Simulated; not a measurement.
An input:

```yaml
crystal:
  lattice:
    - [3.310323124, 0.0, 0.0]
    - [0.0, 3.310323124, 0.0]
    - [0.0, 0.0, 3.310323124]
  atoms:
    - { symbol: "Y", position: [0.0, 0.0, 0.0] }
hamiltonian:
  xc: revpbe
  pseudopotentials:
    kind: paw
    paw:
      "Y": "pseudopotentials/Y.paw"
basis:
  ecutwfc: 420
  fft_grid_basis: typed
kpoints:
  mp_grid: { grid: [16, 16, 16], shift: [0, 0, 0] }
magnetization:
  spin_polarized: false
scf:
  occupations: { method: fermi_dirac, width: 0.1 }
output:
  write_density: true
  write_potential: true
  elf: true
  volumetric_format: npy
```

Output

```
Engine: dft, aarch64-unknown-linux-gnu
Pseudopotentials: kind: paw
Pseudopotential: Y, paw, valence charge 11, recommended cutoff 420 eV (normal) 
Functional definition: revPBE
  parameter kappa = 1.245
  parameter beta = 0.06672455060314922
  exchange = pbe_x(kappa = kappa, mu = beta*pi^2/3)
  correlation = pbe_c(beta = beta)
Crystal: 1 atoms, lattice volume = 36.275 Å³
Basis set: ecut = 420 eV, 739 PW (Γ)
Bands: 10, of which v1, the nominal top of the filled ones, is band 6 counted from 1 (5 counted from 0)
Symmetry: 48 space group operations
Space group: Pm-3m (ITA 221), of the structure as read, at distance tolerance 3.3e-5 Å
k-points: 165 of 4096
Non-local potential: Y, projectors of the file, l = 0: 3, l = 1: 2, l = 2: 2, l = 3: 1
PAW form: soft (Blöchl's): semilocal exchange-correlation on the pseudo side does not see the compensation charge
PAW frozen core: Y, regenerated for the run's functional, and the local potential with it (the file was generated under x = pbe(κ = 0.804, μ = 0.2195149727645171), c = pbe(β = 0.06672455060314922))
PAW one-centre angular grid: Y, 590 points (default); XC on 64 Gauss nodes
Initial density: superposition of atomic densities (neutral atoms: chi_scale 0, normalization atom), corrected by the library's trained network
Initial wavefunctions: pseudopotential atomic-orbital guess
Functional: x = revpbe(κ = 1.245, μ = 0.2195149727645171), c = pbe(β = 0.06672455060314922)
SCF iter   1: F=—  HF=-3852.748863 eV  |F-HF|=—  |Δ(HF+E_count)|=         —  Δρ=4.64e-3  dr2=7.99e-3  ethr=1.77e-3  ⟨swp⟩=5.1  Hψ=9433  notcnv=0
SCF iter   2: F=—  HF=-3852.748500 eV  |F-HF|=—  |Δ(HF+E_count)|=   3.63e-4  Δρ=2.91e-3  dr2=3.54e-3  ethr=7.26e-5  ⟨swp⟩=1.0  Hψ=2970  notcnv=0
SCF iter   3: F=—  HF=-3852.748246 eV  |F-HF|=—  |Δ(HF+E_count)|=   2.54e-4  Δρ=4.51e-4  dr2=4.86e-5  ethr=3.22e-5  ⟨swp⟩=2.1  Hψ=1972  notcnv=0
SCF iter   4: F=—  HF=-3852.748242 eV  |F-HF|=—  |Δ(HF+E_count)|=   3.49e-6  Δρ=1.55e-4  dr2=1.22e-5  ethr=4.42e-7  ⟨swp⟩=2.0  Hψ=2657  notcnv=0
SCF iter   5: F=—  HF=-3852.748239 eV  |F-HF|=—  |Δ(HF+E_count)|=   3.73e-6  Δρ=7.75e-5  dr2=2.69e-6  ethr=1.11e-7  ⟨swp⟩=2.0  Hψ=2258  notcnv=0
SCF iter   6: F=—  HF=-3852.748237 eV  |F-HF|=—  |Δ(HF+E_count)|=   1.02e-6  Δρ=1.92e-5  dr2=1.37e-7  ethr=2.45e-8  ⟨swp⟩=2.9  Hψ=2687  notcnv=0
SCF iter   7: F=-3852.748237 eV  HF=-3852.748237 eV  |F-HF|=1.57e-9  |Δ(HF+E_count)|=   5.20e-8  Δρ=2.10e-6  dr2=2.02e-9  ethr=9.09e-10  ⟨swp⟩=2.2  Hψ=3556  notcnv=0
SCF 1 converged in 7 iterations: F = -3852.748237 eV  dr2 = 2.02e-9
SCF converged after 7 iterations
Free energy (F): -3852.748237 eV
Harris-Foulkes:  -3852.748237 eV  (|F-HF|=1.57e-9)
Internal energy: -3852.664943 eV  (E = F + TS)
E sigma→0 (E₀):  -3852.706590 eV
Entropy (-TS):   -0.083294 eV (-83.294 meV/atom)
Fermi energy:    8.339348 eV
--- Per-component energies (eV) ---
  E_band       = -136.097707
  E_kinetic    = 304.416389
  E_local      = -675.446061  (includes V_loc(G=0)·N_el)
  E_nonlocal   = 49.906530
  E_hartree    = 217.841295
  E_xc         = -172.725687
  E_vxc        = -197.877588  (∫ρ·V_xc dr)
  E_paw        = -2829.913417  (= ΣΔE_a)
  E_vpaw       = -52.778334  (= ΣTr[D̂ρ^β])
  E_aug_tail   = 0.000003  (compensation charges beyond the density's cutoff)
  E_ewald      = -746.692276
  E_core_change = -0.051719  (= ΣΔE_core)
  E_smearing   = -0.083294  (= −TS)
  E_closure    = 0.000000  (closes the sum)
  Σ components = -3852.748237   (vs F -3852.748237, Δ=0.00e0)
--- Band table (eV; the first three rows and the last of 165) ---
  k-point 0: bands = ["-34.7607", "-14.4536", "-14.4536", "-14.4536", "3.9627", "7.7867", "7.7867", "13.3011", "13.3011", "13.3011"]
  k-point 1: bands = ["-34.7586", "-14.4782", "-14.4515", "-14.4515", "4.0355", "7.8089", "7.8474", "13.1611", "13.1611", "13.3098"]
  k-point 2: bands = ["-34.7525", "-14.5476", "-14.4457", "-14.4457", "4.2466", "7.8734", "8.0187", "12.8069", "12.8069", "13.3346"]
  k-point 164: bands = ["-34.5958", "-14.9043", "-14.9043", "-14.9043", "7.8421", "7.8421", "7.8421", "13.8397", "14.8580", "14.8580"]
```

Launched by

```sh
dft run input.yaml --threads 2 --pin off --max-ram 5120MiB --backend cpu --events-out ev --progress --plain --runs-dir out
```

On 2 threads of Arm Neoverse V1 (shared host) this took about 2 s of wall time and 3.8 s of CPU time.
